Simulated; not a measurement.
Competing defect configurations in rocksalt NaF, charge 0

Calculated with an electronic-structure code (density functional theory, PAW, plane waves); no spin–orbit coupling unless a column names it. Supercell F31Na31, charge 0, a = 9.260 Å, b = 9.260 Å, c = 9.260 Å, α = 90.00°, β = 90.00°, γ = 90.00°, the single k point (¼, ¼, ¼) without its symmetry partners. All starts hold the same atoms, so total energies compare directly. Each was relaxed with PBEsol in a fixed cell; other functionals are single points on PBEsol atoms.

Starts (places in fractions of the cell):
- start 1: a Na vacancy and a F vacancy, 5.18 Å apart on the ideal sites at (0.500, 0.500, 0.500; 0.250, 0.000, 0.500)
- start 2: a Na vacancy and a F vacancy, 4.01 Å apart on the ideal sites at (0.500, 0.500, 0.500; 0.250, 0.250, 0.250)
- start 3: a Na vacancy and a F vacancy, 2.31 Å apart on the ideal sites at (0.500, 0.500, 0.500; 0.250, 0.500, 0.500)
- start 4: a Na vacancy and a F vacancy, 6.95 Å apart on the ideal sites at (0.500, 0.500, 0.500; 0.250, 0.000, 0.000)

Problem. Which start is likely to end lowest, and by about how much?

Solution. PBEsol: start 3, by 0.32 eV over the next; HSE06: start 3, by 0.32 eV over the next.

```csv
start,PBEsol energy above the lowest (eV),HSE06 energy above the lowest (eV),"moment (μB; PBEsol, HSE06)",nearest atoms at the end (Å)
start 1,0.32,0.32,0 (no spin),"F 2.45, F 2.45, F 2.45, F 2.48"
start 2,0.45,0.46,0 (no spin),"F 2.45, F 2.45, F 2.45, F 2.46"
start 3,0.00,0.00,0 (no spin),"F 2.38, F 2.43, F 2.44, F 2.44"
start 4,0.47,0.48,0 (no spin),"F 2.46, F 2.46, F 2.47, F 2.47"
```

The functionals agree on the lowest. By HSE06 the Boltzmann weight of the second against the lowest is about 0.02 at 1000 K, before site counts and vibrations. By HSE06, against the pair started farthest apart (start 4), the nearest (start 3) lies 0.48 eV lower; the far pair isn't yet free of its partner and images.

Nearest atoms count from the first placed atom, else from the first vacant site. Each end is a point of small forces, not tested as a minimum, and a lower structure may exist that no start reached.

Wall times with 62 atoms in the input: PBEsol relaxation (4 runs), 26 to 29 s each; HSE06 single point (4 runs), 3.8 min each. They ran on 7 threads of Arm Neoverse V2. Launch command: `dft run in.yaml --threads 7 --pin off --max-ram 13300MiB --runs-dir r --events-out ev --progress --plain`. The times give a sense of scale, and aren't a controlled comparison. The hosts were shared, and the program was a development build.
